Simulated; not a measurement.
# Al, simple cubic: geometry optimisation

These are results of DFT, LDA (PW92), plane waves (420 eV) with PAW, scalar-relativistic, not measurements. The PAW files were generated under PBE, with cores re-solved for the functional.

k-point mesh 12×12×12, Fermi-Dirac smearing 0.1 eV, no spin polarisation. Cell and atoms relax.

Starting structure:

```
Al
1.0
     2.61737    0.00000    0.00000
     0.00000    2.61737    0.00000
     0.00000    0.00000    2.61737
Al
1
Direct
  0.00000 0.00000 0.00000
```

**Question.** The pressure at the start is 5.3 GPa. By how much does the volume change?

**Answer.** From 17.93 to 19.30 Å³ per atom, 7.6 %. The final cell has a = 2.682 Å.

**Question.** How much energy does the relaxation gain?

**Answer.** 21.1 meV per atom.

Path of the relaxation (the plane waves are chosen anew near the end, which can shift the energy a little):

```
step  E − E(final) (meV/atom)  V (Å³/atom)  P (GPa)  max force (eV/Å)
   0                    21.08       17.931     5.27             0.000
   1                     1.22       19.015     0.90             0.000
   2                     0.53       19.256     0.10             0.000
   3                     0.53       19.285     0.00             0.000
   4                     0.00       19.285     0.05             0.000
   5                     0.00       19.301     0.00             0.000
   6                     0.00       19.301     0.00             0.000
```

Time and hardware: the run behind this took 2.1 s of wall time on 2 threads of Arm Neoverse V2. The host was shared, and the program was a development build.
